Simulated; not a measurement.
The guess for LaTlCl4 was made by a generator: random cell by space group and Wyckoff sites (Cm, No. 8). The dimensions are guesses.

Space group Cm (No. 8). a = 7.820 Å, b = 6.362 Å, c = 8.329 Å, α = 90.00°, β = 99.97°, γ = 90.00°
```csv
atom,site,symmetry,x,y,z
La,2a,m,0.2010,0.5000,0.7783
Tl,2a,m,0.4782,0.5000,0.1687
Cl,4b,1,0.9040,0.3304,0.6394
Cl,4b,1,0.2048,0.7950,0.3491
```

Theory: DFT PBE, scalar-relativistic, plane waves, PAW. Cutoff 420 eV, Gaussian smearing, Γ-centred meshes. Cell and atoms relax first on a coarse mesh, the cell is then made exact in the group found at 0.06 to 0.08 Å, and last on a converged mesh; the steps can't lower the symmetry of their start. No spin polarisation.

A guess keeps its type if space group and coordination stay and the shape of the cell changes little (axis ratios within about 15 %, angles within 6°); the volume may change.

Question: Does this structure survive the relaxation?

Answer: It doesn't keep its type. The symmetry goes from Cm (No. 8) to P4/mmm (No. 123). The volume per atom shrinks by 9.3 %, from 34.0 to 30.8 Å³. The shortest distance goes from 2.16 Å (Cl–Cl) to 2.95 Å (La–Cl). Counting neighbours within 15 % of an atom's shortest distance, the start has Cl 1/3, La 4, Tl 2 and the end Cl 5, La 8, Tl 8. In detail, at the end around La lie 8 Cl at 2.95 Å; around Tl lie 8 Cl at 3.29 Å; around Cl lie 2 La at 2.95 Å, 2 Tl at 3.29 Å and 5 Cl at 3.30–3.47 Å.

```
CELL_PARAMETERS angstrom
4.90184 0.00000 0.00000
0.00000 4.90184 0.00000
0.00000 0.00000 7.70280
ATOMIC_POSITIONS crystal
La 0.50000 0.50000 0.00000
Tl 0.00000 0.00000 0.50000
Cl 0.00000 0.50000 0.78590
Cl 0.50000 0.00000 0.78590
Cl 0.00000 0.50000 0.21410
Cl 0.50000 0.00000 0.21410
```

The zero of energy is the elements' standard structures at the same level (Cl₂ as a molecule); no fitted shifts are applied.

Question: At what energy does it end?

Answer: −1.977 eV/atom. It lies below the elements, which doesn't yet make it stable against other compounds or structures.

The last run used a 6×6×4 mesh (in the run's order of axes) for its 6-atom cell and Gaussian smearing of 0.02 eV. The end has C2/m (No. 12) at a tolerance of 0.01 Å; the cell shown is made exact in the group found at 0.02 Å. Spin–orbit coupling, which can matter for Tl, is left out. A structure relaxed within its symmetry needn't be a true minimum.

In counts of neighbours, a slash parts the counts of unlike sites.

Time and hardware: 3 of the runs behind this (PBE cell relaxation; inputs of 6 atoms) took 46 s to 6.7 min of wall time each, on one thread of Intel Xeon at 2.7 GHz. Launch command: `dft run input.yaml --threads 1 --pin off --max-ram 2560MiB --backend cpu --events-out ev --progress --plain --runs-dir out`. The hosts were shared, so the times are rough. The program was a development build.
